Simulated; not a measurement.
Level of theory: DFT PBE, scalar-relativistic, plane waves, PAW. Settings: cutoff 420 eV, Γ-centred meshes spaced at most about 0.3 Å⁻¹, and about 0.25 Å⁻¹ or finer for metals (2π included), Gaussian smearing. No spin polarisation in the final relaxations.

All energies are static (0 K, no zero-point motion).

Two forms of SbTeS were relaxed alike.

A.

```xyz
6
Lattice="4.1746 0.0000 0.0000 0.0000 4.1746 0.0000 0.0000 0.0000 9.5218" Properties=species:S:1:pos:R:3 pbc="T T T"
Sb    2.0873    0.0000    4.7370
Sb    0.0000    2.0873    4.7847
Te    2.0873    0.0000    1.8103
Te    0.0000    2.0873    7.7114
S     2.0873    0.0000    7.7555
S     0.0000    2.0873    1.7662
```

B.

```xyz
3
Lattice="3.9423 0.0000 0.0000 -1.9712 3.4141 0.0000 0.0000 0.0000 6.5503" Properties=species:S:1:pos:R:3 pbc="T T T"
Sb    1.9712    1.1380    2.0572
Te    0.0000    0.0000    3.9549
S     0.0000    2.2761    0.5381
```

Task: Which form is favoured at zero pressure, and by what margin per atom?

Result: B is lower, by 154 meV/atom. A has space group P4/nmm (No. 129), 27.7 Å³/atom and no gap on its mesh; B has space group P3m1 (No. 156), 29.4 Å³/atom and no gap. The shortest distance is 2.93 Å (Sb–Te) in A and 2.74 Å (Sb–S) in B. A holds Sb–Sb nets (shortest 2.95 Å); in B the shortest Sb–Sb distance is 3.94 Å. In A, Sb is surrounded by 1 Te at 2.93 Å, 4 Sb at 2.95 Å and 1 S at 3.02 Å; Te has 1 Sb at 2.93 Å, 4 S at 2.95 Å and 1 S at 3.58 Å; S has 4 Te at 2.95 Å and 1 Sb at 3.02 Å. In B, around Sb lie 3 S at 2.74 Å and 3 Te at 2.96 Å; around Te lie 3 Sb at 2.96 Å; S has 3 Sb at 2.74 Å. Both come from invented guesses.

No dispersion correction is applied, so the spacing and binding between layers, chains or molecules are poorly described (P4/nmm, P3m1), and this can change margins and order among such cells. Spin–orbit coupling, which can matter for Sb and Te, is left out. In P3m1 an odd number of electrons in the primitive cell allows no gap without spin; a larger cell or a magnetic state could open one. A magnetic state wasn't ruled out in cells without spin, among them P3m1. Cells relaxed within their symmetry can be saddle points.

Cost: of two of the runs behind this (PBE cell relaxation; inputs of 3 to 6 atoms), the shorter took 49 s of wall time and the longer 3 min, on one thread of Intel Xeon Platinum 8375C (Ice Lake). Launch command: `dft run input.yaml --threads 1 --pin off --max-ram 2560MiB --backend cpu --events-out ev --progress --plain --runs-dir out`. The hosts were shared, so the times are rough. The program was a development build.
